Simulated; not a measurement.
# Nb5O: competing structures

These are results of an electronic-structure code, DFT PBE, scalar-relativistic, plane waves, PAW, not measurements. All cells share a 420 eV cutoff and Γ-centred k meshes spaced at most about 0.3 Å⁻¹ (about 0.25 or finer for metals, 2π included). No spin polarisation.

The zero of energy is the elements' standard structures at the same level (O₂ as a molecule); no fitted shifts are applied.

All energies are static (0 K, no zero-point motion). Larger cells and other orderings weren't all tried, so the list isn't exhaustive. A magnetic state wasn't ruled out in cells without spin, among them P-6m2, P6/mmm at 16.9 Å³/atom, F-43m, P6/mmm at 19.5 Å³/atom.

Invented guesses were relaxed alike, and ends that match in structure were merged. ΔE counts from the first row. Coordination counts Nb atoms around O (those within 1.25 times the shortest such distance or 1.15 times the sum of covalent radii; a plus sign parts nearer from farther groups; the shortest distance is added where it is long for a bond). The ends were matched against large subsets of the Crystallography Open Database and the Materials Project, so a missing match doesn't prove that a structure is unreported.

```
#        reached from  type and space group  atoms  Å³/atom       coordination  ΔE (meV/atom)  gap on mesh (eV)  in databases
1  LiMg5 type (P-6m2)       P-6m2 (No. 187)      6     16.3                O 6              0              0.00      no match
2         random cell      P6/mmm (No. 191)      6     16.9             O 2+12            815              0.00      no match
3  ErCu5 type (F-43m)       F-43m (No. 216)      6     18.4    O 16 from 3.2 Å           1184              0.00      no match
4  YRh5 type (P6/mmm)      P6/mmm (No. 191)      6     19.5  O 6+12 from 3.0 Å           1482              0.00      no match
```

The lowest: Space group P-6m2 (No. 187), hexagonal, a = 2.895 Å, c = 13.439 Å. Nb on a site of symmetry 3m is surrounded by 3 O at 2.28 Å and 10 Nb at 2.89–3.09 Å; Nb on a second site of symmetry 3m has 12 Nb at 2.89–3.10 Å; around Nb on a site of symmetry -6m2 lie 6 Nb at 2.89 Å and 6 Nb at 3.10 Å; O has 6 Nb at 2.28 Å and 6 O at 2.89 Å. Its energy over the elements is −0.40 eV/atom. Whether it is stable depends on the other phases of the system, which aren't compared here. An observed structure of this formula, if there is one, may be missing.

```
Nb O
1.0
     2.89461    0.00000    0.00000
    -1.44731    2.50681    0.00000
     0.00000    0.00000   13.43897
Nb O
5 1
Direct
  0.00000 0.00000 0.88499
  0.66667 0.33333 0.69437
  0.00000 0.00000 0.50000
  0.66667 0.33333 0.30563
  0.00000 0.00000 0.11502
  0.66667 0.33333 0.00000
```

The second: Space group P6/mmm (No. 191), hexagonal, a = 4.697 Å, c = 5.314 Å. Nb on a site of symmetry 3m has 5 Nb at 2.58–2.74 Å, 3 Nb at 3.00 Å and 3 O at 3.04 Å; Nb on a site of symmetry 6/mmm has 2 O at 2.66 Å and 12 Nb at 3.00 Å; O is surrounded by 2 Nb at 2.66 Å and 12 Nb at 3.04 Å. Counting Nb atoms around O, the first has O 6 and the second has O 2+12. Cells relaxed within their symmetry can be saddle points.

```cif
data_structure
_symmetry_space_group_name_H-M 'P 1'
_symmetry_Int_Tables_number 1
_cell_length_a 4.6972
_cell_length_b 4.6972
_cell_length_c 5.3137
_cell_angle_alpha 90.000
_cell_angle_beta 90.000
_cell_angle_gamma 120.000
_cell_volume 101.53
loop_
_atom_site_label
_atom_site_type_symbol
_atom_site_fract_x
_atom_site_fract_y
_atom_site_fract_z
_atom_site_occupancy
Nb1 Nb 0.33333 0.66667 0.25738 1
Nb2 Nb 0.33333 0.66667 0.74262 1
Nb3 Nb 0.66667 0.33333 0.74262 1
Nb4 Nb 0.66667 0.33333 0.25738 1
Nb5 Nb 0.00000 0.00000 0.50000 1
O1 O 0.00000 0.00000 0.00000 1
```

Some types were kept out of the candidates beforehand, so the set may lack a known form.
